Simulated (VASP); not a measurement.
Crystal: Mn.

```
Mn
1.0
     1.40962    0.81384    1.82028
    -1.40962    0.81384    1.82028
     0.00000   -1.62769    1.82028
Mn
1
Direct
  0.00000 0.00000 0.00000
```

The cell was built by a generator and needn't be a form met in nature.

```yaml
Program: VASP 6.6.1
Task: relaxation of cell and atoms
Functional: PBE
Potentials_or_basis: VASP PAW PBE potentials, release 64 (Mn_pv)
Cutoff: 600 eV
k_mesh: 9 × 9 × 9
Occupations: gaussian, width 0.1 eV
Spin: collinear spin, typed start
Starting_moments: "[1.17] μB"
```

At the start: pressure -17.5 GPa; volume 12.53 Å³/atom.

Question: How do energy, volume and symmetry change on relaxing?

Answer: Over 9 steps the energy falls by 366.4 meV/atom and the volume is 10.73 Å³/atom (-14.3 %); space group Fm-3m (No. 225, to 0.05 Å); moment 0.00 μB per cell.

Step by step:
```
step  energy change (eV)  largest force (eV/Å)  pressure (GPa)  volume (Å³)
   1              0.0000                0.0000          -17.50        12.53
   2             -0.2589                0.0000           20.56        10.14
   3             -0.2626                0.0000           13.95        10.36
   4             -0.3374                0.0000            6.70        10.54
   5             -0.3618                0.0000            6.36        10.50
   6             -0.3563                0.0000           -8.09        11.07
   7             -0.3663                0.0000            0.20        10.73
   8             -0.3663                0.0000            0.32        10.72
   9             -0.3664                0.0000            0.05        10.73
```

Final structure:
```xyz
1
Lattice="1.2379 0.7147 2.0218 -1.2379 0.7147 2.0218 0.0000 -1.4294 2.0218" Properties=species:S:1:pos:R:3 pbc="T T T"
Mn    0.0000    0.0000    0.0000
```

The PBE cell relaxation behind this took 2 min of wall time on one MPI rank of Intel Xeon Platinum 8488C (Sapphire Rapids). Launch command: `mpirun -np 1 vasp_std > vasp.out`. The host was shared with other jobs, which can slow a run.
